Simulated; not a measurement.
Level of theory: DFT PBE, scalar-relativistic, plane waves, PAW. All cells share a 420 eV cutoff and Γ-centred k meshes spaced about 0.3 Å⁻¹ or finer (0.25 for metals, 2π included). No spin polarisation.

Temperature and zero-point effects are left out.

Compare these two cells of Zr4InAs3, each relaxed at this level.

A.

```
CELL_PARAMETERS angstrom
5.56090 0.00000 0.00000
0.00000 5.56090 0.00000
0.00000 0.00000 5.56090
ATOMIC_POSITIONS crystal
Zr 0.00000 0.00000 0.00000
Zr 0.00000 0.50000 0.50000
Zr 0.50000 0.00000 0.50000
Zr 0.50000 0.50000 0.00000
In 0.50000 0.50000 0.50000
As 0.50000 0.00000 0.00000
As 0.00000 0.50000 0.00000
As 0.00000 0.00000 0.50000
```

B.

```
CELL_PARAMETERS angstrom
3.94228 0.00000 0.00000
0.00000 3.94228 0.00000
0.00000 0.00000 11.05399
ATOMIC_POSITIONS crystal
Zr 0.50000 0.50000 0.23991
Zr 0.00000 0.00000 0.00000
Zr 0.50000 0.50000 0.76009
Zr 0.00000 0.00000 0.50000
In 0.50000 0.50000 0.50000
As 0.00000 0.00000 0.24990
As 0.50000 0.50000 0.00000
As 0.00000 0.00000 0.75010
```

Question: Which form is favoured at zero pressure, and by what margin per atom?

Answer: They are level within the accuracy (5 meV/atom apart, with A the lower in these runs). A has space group Pm-3m (No. 221), 21.5 Å³/atom and no gap on its mesh; B has space group P4/mmm (No. 123), 21.5 Å³/atom and no gap. Counting As atoms around In and Zr (those within 1.25 times the shortest such distance or 1.15 times the sum of covalent radii; the shortest distance is added where it is long for a bond; a slash parts the counts of unlike sites), A has Zr 4/6, In 12 from 3.9 Å and B has Zr 2/5/6, In 8 from 3.9 Å. Both come from trial cells of a structure search, whose lowest cell (R-3m, 21.6 Å³/atom) lies 71 meV/atom below the lower of the two.

The k mesh leaves some 4 meV/atom of noise in the energy of each metallic cell. Trial moments fell under 0.15 μB along the way in Pm-3m and P4/mmm; another start might hold them. Cells relaxed within their symmetry can be saddle points. Some types were kept out of the candidates beforehand, so the set may lack a known form.

Wall times with 8 atoms in the input, where recorded: PBE single point (2 runs), 36 to 43 s each; PBE cell relaxation (3 runs), 66 s to 9 min each. They ran on one thread of Arm Neoverse V1. Launch command: `dft run input.yaml --threads 1 --pin off --max-ram 2560MiB --backend cpu --events-out ev --progress --plain --runs-dir out`. The times give a sense of scale, and aren't a controlled comparison. The hosts were shared, and the program was a development build.
